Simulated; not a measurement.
WC-type ThSb

Computed with an electronic-structure code (plane waves, PAW, 500 eV cutoff): r²SCAN, scalar-relativistic, no spin polarisation, 10×10×8 k-mesh, Gaussian smearing of 0.05 eV; PAW files: the program's generated set soft_2.

```xyz
2
Lattice="4.2690 0.0000 0.0000 -2.1345 3.6970 0.0000 0.0000 0.0000 4.1425" Properties=species:S:1:pos:R:3 pbc="T T T"
Th    0.0000    0.0000    0.0000
Sb    2.1345    1.2323    2.0712
```

This is a trial structure; measured cells of the compound in the Crystallography Open Database are in space group Fm-3m (rock salt).

The cell has space group P-6m2 (read at 0.01 Å). In it the stress is 0.02, 0.02, 0.07, 0.00, 0.00, 0.00 GPa and the largest force component 0.000 eV/Å. Each change below starts from this cell, without further relaxation. Stress is in GPa, positive in compression, in the order xx, yy, zz, yz, xz, xy; energies are counted from the cell above and are free energies with the smearing's entropy, which match forces and stress in a metal.

What happens when atom 1 (Th) is moved by 0.12 Å along x?

The energy changes by 38.1 meV per cell, and the force on it along the shift is -0.634 eV/Å (−F/u = 5.28 eV/Å²). Stress: 0.26, 0.13, 0.59, 0.00, 0.00, 1.62.
```
atom  Fx (eV/Å)      Fy     Fz
 Th1     -0.634  -0.069  0.000
 Sb2      0.634   0.069  0.000
```
In a harmonic crystal the energy would rise by −½F·u = ½ × 5.28 × 0.12² eV = 38.0 meV, which matches.

A single strain component, atoms carried along, gave the stress -0.76, -2.01, -1.13, 0.00, 0.00, 0.00. Which component, and about how large?

An engineering strain of 2 % in yy; the energy changes by 8.3 meV per cell.

All atoms and the cell are disturbed at random:
```xyz
2
Lattice="4.2433 0.0114 0.0137 -2.1117 3.7127 -0.0099 0.0133 -0.0034 4.1064" Properties=species:S:1:pos:R:3 pbc="T T T"
Th    0.0044    0.1097   -0.0533
Sb    2.1272    1.1338    2.1123
```
Give the energy change, the stress and the forces.

177.9 meV per cell; stress 5.23, -1.80, 3.47, -1.00, -0.50, 0.03 GPa.
```
atom  Fx (eV/Å)      Fy      Fz
 Th1     -0.053  -1.063   0.839
 Sb2      0.053   1.063  -0.839
```

No spin–orbit coupling, a notable omission for heavy elements. The cell is a metal with an odd number of electrons, and spin polarisation wasn't tried.

Run times: 4 timed runs behind this (r2SCAN single point; inputs of 2 atoms) took 19 to 47 s of wall time each, on 2 threads of Arm Neoverse V2. Launch command: `dft run input.yaml --threads 2 --pin off --max-ram 3072MiB --backend cpu --events-out ev --progress --plain --runs-dir out`. The hosts were shared, and the program was a development build.
